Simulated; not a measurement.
ZrReF: convergence with ecutfock ratio

Input of the first run (ecutfock ratio 1); the others differ in this setting and in those tied to it:

Contents of input.yaml:

```yaml
crystal:
  lattice:
    - [3.53016455, 0.0, 0.0]
    - [-1.76508228, 3.05721218, 0.0]
    - [0.0, 0.0, 3.87738757]
  atoms:
    - { symbol: Zr, position: [0.66666667, 0.33333333, 0.5] }
    - { symbol: Re, position: [0.0, 0.0, 0.0] }
    - { symbol: F, position: [0.33333333, 0.66666667, 0.0] }
hamiltonian:
  xc: hse06
  pseudopotentials: { kind: paw }
kpoints:
  mp_grid: { grid: [5, 5, 4] }
scf:
  occupations: { method: gaussian, width: 0.05 }
  exx: { ecutfock_ratio: 1 }
output:
  forces: true
  stress: true
  eigenvalues: true
```

Potentials or basis: built-in PAW.

The run is started by

```console
$ dft run input.yaml --threads 2 --pin off --max-ram 5632MiB --backend cpu --events-out ev --progress --plain --runs-dir out
```

The cell was built by a generator and needn't be a form met in nature.

Hardware: 2 threads of Arm Neoverse V2, on a shared host.

| ecutfock ratio | energy less the tightest run, at zero smearing (meV/atom) | SCF cycles | CPU time (s) | peak memory (GiB) |
| --- | --- | --- | --- | --- |
| 1 | 34.36 | 23 | 26 | 0.79 |
| 2 | 0.57 | 23 | 30 | 0.93 |
| 3 | 0.00 | 23 | 33 | 0.99 |
| 4 | 0.00 | 23 | 32 | 1 |

Against the tightest run, the energy stays within 1 meV/atom from 2 on. The tightest run that finished is the yardstick and may itself not be fully converged.

Caveat, for the tightest run too: the k mesh is coarse (spacing up to 0.41 Å⁻¹), so the values aren't converged, least of all with exact exchange. The run has no spin-orbit coupling, so splittings on Re are missing.
